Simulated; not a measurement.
**Lattice dynamics at Γ of SiO2 (anatase sites, I4_1/amd)**

Perturbation theory with PBEsol on the PBEsol cell, ground state and force constants on an 8×8×8 mesh. Note: simulated data, non-magnetic, for a generated structure that need not be the stable one.

The symmetry is I4_1/amd (No. 141, tetragonal); a = 3.501 Å, c = 8.449 Å in the conventional setting, 8.63 Å³ an atom. Si has 6 O at 1.76–1.79 Å; O has 3 Si at 1.76–1.79 Å.

```cif
data_structure
_symmetry_space_group_name_H-M 'P 1'
_symmetry_Int_Tables_number 1
_cell_length_a 4.8965
_cell_length_b 4.8965
_cell_length_c 4.8965
_cell_angle_alpha 138.105
_cell_angle_beta 138.105
_cell_angle_gamma 60.743
_cell_volume 51.78
loop_
_atom_site_label
_atom_site_type_symbol
_atom_site_fract_x
_atom_site_fract_y
_atom_site_fract_z
_atom_site_occupancy
Si1 Si 0.00000 0.00000 0.00000 1
Si2 Si 0.75000 0.25000 0.50000 1
O1 O 0.95857 0.45857 0.50000 1
O2 O 0.20857 0.20857 0.00000 1
O3 O 0.54143 0.04143 0.50000 1
O4 O 0.79143 0.79143 0.00000 1
```

Optical modes without the longitudinal term:
```tsv
ω (cm⁻¹)	degeneracy	IR intensity, summed over the level ((D/Å)²/amu)
337	2	0.00
379	2	0.00
460	2	43.26
645	1	0.00
654	1	0.00
657	1	0.00
659	2	55.70
663	1	43.99
770	1	0.00
916	2	0.00
```

All optical modes at Γ are real, from 337 to 916 cm⁻¹ without the longitudinal term; this says nothing of other wave vectors. With the long-range field the highest mode reaches 993 cm⁻¹. Of the real levels 3 are infrared active, the strongest at 659 cm⁻¹.

ε∞: 3.25 along x and y, 3.32 along z. With the ions relaxed, ε⁰ is 10.1 along x and y, 7.4 along z. Born charges, averaged over directions: Si +3.84, O -1.92 e. The program notes that the ground state's band table doesn't vouch for all the bands that the response reads.

For comparison, on the r2SCAN cell the mean ε∞ is 3.07 with r2SCAN (ground state on 8×8×8; least gap 7.21 eV).

Time and hardware: 7 timed runs behind this took 4 to 71 s of wall time each (median 28 s), on 2 threads of AMD EPYC 7R13 (Zen 3), plus one NVIDIA H100 GPU for 2 of the runs. Among them: PBE band structure (6 atoms), 4 s on 2 threads; r2SCAN single point (6 atoms), 7.5 s on 2 threads; PBEsol relaxation (6 atoms), 18 s on 2 threads; PBE relaxation (6 atoms), 28 s on 2 threads; r2SCAN relaxation (6 atoms), 34 s on 2 threads; PBEsol phonon run, 71 s on one NVIDIA H100 GPU, with 2 threads. This isn't a like-for-like benchmark. The hosts were shared, and the program was a development build.
